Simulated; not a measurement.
A single layer of GdClF after relaxation:

```
Gd F Cl
1.0
     3.59309    0.00000    0.00000
    -1.79654    3.11171    0.00000
     0.00000    0.00000   32.00000
Gd F Cl
1 1 1
Cartesian
  0.0000 0.0000 16.1898
  0.0000 2.0745 17.4478
  0.0000 2.0745 14.3625
```

These are results of DFT PBE+U+D3(BJ), scalar-relativistic, plane waves, PAW, not measurements. Plane waves to 420 eV, a k mesh through Γ of 9×9×1 on the computed 3-atom cell and Gaussian smearing (0.02 eV); U_eff Gd 6.00 eV on the f shells (Löwdin-orthogonalised atomic orbitals); collinear spin with starting moments 7.8 0.0 0.0 μB. The sheet is isolated along c (Coulomb cut-off).

```
Band gap on the sampled k points                  : 1.22 eV
Least direct gap                                  : 1.43 eV
Ionisation potential from the Kohn-Sham band edge : 3.71 eV (top face), 4.65 eV (bottom face)
Electron affinity from the Kohn-Sham band edge    : 2.49 eV (top face), 3.44 eV (bottom face)
Nature of the gap                                 : between opposite spins; within one spin it is 1.56 eV (up) and 5.06 eV (down) at most
Moment                                            : 8.00 μB per cell
Bader charges (e)                                 : Gd1 1.52, F2 -0.82, Cl3 -0.71
```

The state reached may not be the lowest one. Spin-orbit coupling is left out, which matters for the bands of heavy elements. The sheet is a generated trial structure of the 1H type, which may not exist.

Run time: the PBE+U+D3(BJ) single point behind this (3 atoms in its input) took 45 s of wall time on 4 threads of Arm Neoverse V1, with a peak memory of 1 GiB. The command was `dft run input.yaml --threads 4 --pin off --max-ram 10240MiB --backend cpu --events-out ev --progress --plain --runs-dir out`. The host was shared with other jobs. The program was a development build.
